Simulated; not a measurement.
Computed with DFT PBE, scalar-relativistic, plane waves, PAW. Settings: cutoff 420 eV, Γ-centred meshes spaced at most about 0.3 Å⁻¹, and about 0.25 Å⁻¹ or finer for metals (2π included), Gaussian smearing. No spin polarisation.

Temperature and zero-point effects are left out.

Two relaxed structures of TlCuI3:

A.

```yaml
crystal:
  lattice:
    - [7.68320, 0.00000, 0.00000]
    - [-3.84160, 6.65384, 0.00000]
    - [0.00000, 0.00000, 6.81896]
  atoms:
    - { symbol: Tl, position: [0.33333, 0.66667, 0.75000] }
    - { symbol: Tl, position: [0.66667, 0.33333, 0.25000] }
    - { symbol: Cu, position: [0.00000, 0.00000, 0.00000] }
    - { symbol: Cu, position: [0.00000, 0.00000, 0.50000] }
    - { symbol: I, position: [0.83337, 0.66674, 0.75000] }
    - { symbol: I, position: [0.33326, 0.16663, 0.75000] }
    - { symbol: I, position: [0.83337, 0.16663, 0.75000] }
    - { symbol: I, position: [0.16663, 0.33326, 0.25000] }
    - { symbol: I, position: [0.66674, 0.83337, 0.25000] }
    - { symbol: I, position: [0.16663, 0.83337, 0.25000] }
```

B.

```yaml
crystal:
  lattice:
    - [5.54638, 0.00000, 0.00000]
    - [0.00000, 5.54638, 0.00000]
    - [0.00000, 0.00000, 5.54638]
  atoms:
    - { symbol: Tl, position: [0.50000, 0.50000, 0.50000] }
    - { symbol: Cu, position: [0.00000, 0.00000, 0.00000] }
    - { symbol: I, position: [0.50000, 0.00000, 0.00000] }
    - { symbol: I, position: [0.00000, 0.50000, 0.00000] }
    - { symbol: I, position: [0.00000, 0.00000, 0.50000] }
```

Problem. Which would you expect to be lower, and how large is the difference?

Solution. B is lower, by 13 meV/atom. A has the hexagonal perovskite (2H) type, space group P6_3/mmc (No. 194), 34.9 Å³/atom and no gap on its mesh; B has the cubic perovskite type, space group Pm-3m (No. 221), 34.1 Å³/atom and no gap. Counting I atoms around Cu and Tl (those within 1.25 times the shortest such distance or 1.15 times the sum of covalent radii, 1.27 where that leaves under three; the shortest distance is added where it exceeds 1.18 times the sum of covalent radii), A has Tl 12 from 3.8 Å, Cu 6 and B has Tl 12 from 3.9 Å, Cu 6. In A, Tl is surrounded by 12 I at 3.84–4.07 Å; Cu is surrounded by 6 I at 2.80 Å and 2 Cu at 3.41 Å; I has 2 Cu at 2.80 Å, 8 I at 3.84–4.07 Å and 4 Tl at 3.84–4.07 Å. In B, Tl has 12 I at 3.92 Å; around Cu lie 6 I at 2.77 Å; I is surrounded by 2 Cu at 2.77 Å, 4 Tl at 3.92 Å and 8 I at 3.92 Å. Both come from invented guesses.

The k mesh leaves some 4 meV/atom of noise in the energy of each metallic cell. These runs have no spin–orbit coupling, which can matter for I and Tl. In Pm-3m an odd number of electrons in the primitive cell allows no gap without spin; a larger cell or a magnetic state could open one. A magnetic state wasn't ruled out in cells without spin, among them Pm-3m. No Hubbard U is applied to the 3d shell of Cu. Cells relaxed within their symmetry can be saddle points.
